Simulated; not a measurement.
## YC2 under several functionals and dispersion corrections (calculated)

Starting cell:

```
Y C
1.0
    -1.83840    1.83840    3.09462
     1.83840   -1.83840    3.09462
     1.83840    1.83840   -3.09462
Y C
1 2
Direct
  0.00000 0.00000 0.00000
  0.39492 0.39492 0.00000
  0.60508 0.60508 0.00000
```

Plane waves and PAW, scalar-relativistic (no spin–orbit coupling), 8×8×8 k-mesh. No spin polarisation. In the setting of the table the starting cell (space group I4/mmm) has 4.042 × 4.042 × 4.042 Å, angles 125.9 / 125.9 / 80.1°. Each functional was followed to zero pressure with shape and atoms relaxed, then fitted over four more volumes within ±4 % of it.

Problem. What cell, stiffness and gap does each give?

Solution. 
```csv
functional,V0 (Å³/atom),cell,B0 (GPa),B′ from the pressures,gap on the mesh,cutoff (eV)
revPBE + D3(BJ),13.55,"4.009 × 4.009 × 4.009 Å, angles 126.1 / 126.1 / 79.7°",113,4.8,zero (metallic on this mesh),420
r2SCAN + D3(BJ)-ATM,13.81,"4.029 × 4.029 × 4.029 Å, angles 125.9 / 125.9 / 80.0°",115,4.6,zero (metallic on this mesh),500
PBE + D3(BJ),13.61,"4.015 × 4.015 × 4.015 Å, angles 126.1 / 126.1 / 79.8°",114,4.7,zero (metallic on this mesh),420
rPW86-PBE + rVV10,14.19,"4.062 × 4.062 × 4.062 Å, angles 125.8 / 125.8 / 80.2°",105,4.7,zero (metallic on this mesh),420
revPBE,14.24,"4.064 × 4.064 × 4.064 Å, angles 125.7 / 125.7 / 80.4°",99,4.6,zero (metallic on this mesh),420
```

The volumes span 5.1 %, from revPBE + D3(BJ) to revPBE. The stiffness doesn't follow the volume steadily: stiffest r2SCAN + D3(BJ)-ATM (115 GPa at 13.81 Å³/atom), softest revPBE (99 GPa at 14.24 Å³/atom), yet r2SCAN + D3(BJ)-ATM is stiffer than revPBE + D3(BJ) in a larger cell (115 against 113 GPa). Pairwise dispersion terms leave out the screening by a metal's electrons, and so tend to pull metals in too far. Adding D3(BJ) to revPBE pulls the cell in by 4.8 %.

Points behind the fit for r2SCAN + D3(BJ)-ATM:

```tsv
V (Å³/atom)	E − Emin (meV/atom)	P (GPa)
13.257	8.58	5.20
13.533	2.05	2.45
13.809	0.00	0.00
14.085	1.92	-2.19
14.362	7.38	-4.15
```

All five treatments give a metal, as electron counting requires: one formula unit per primitive cell has an odd number of valence electrons, so without spin polarisation a band must stay partly filled. In the usual ionic picture, yttrium gives two electrons to the C₂ unit and the third enters states of mixed Y 4d and C₂ π* character. The agreement on a zero gap is therefore no test of the functionals.

The contraction is anisotropic. From revPBE to revPBE + D3(BJ) the unique angle closes from 80.4 to 79.7°, which means that the basal plane shrinks proportionally more than the tetragonal axis. The C₂ pairs lie along that axis, and their stiff multiple bonds probably help it resist compression, leaving the softer Y–C₂ contacts to take up most of the change. The same pair of rows links added attraction to a higher bulk modulus, as expected when ions sit on a steeper part of the repulsive wall. The r2SCAN result can't be assigned to the functional or its dispersion term separately, since neither was varied alone.

Timing: 30 of the runs behind this (inputs of 3 atoms) needed 1.4 to 6.5 s of wall time each (median 3.3 s), on 4 threads of Arm Neoverse V2. Launch command: `dft run input.yaml --threads 4 --pin off --max-ram 8192MiB --backend cpu --events-out ev --progress --plain --runs-dir out`. The hosts were shared with other jobs. The program was a development build.
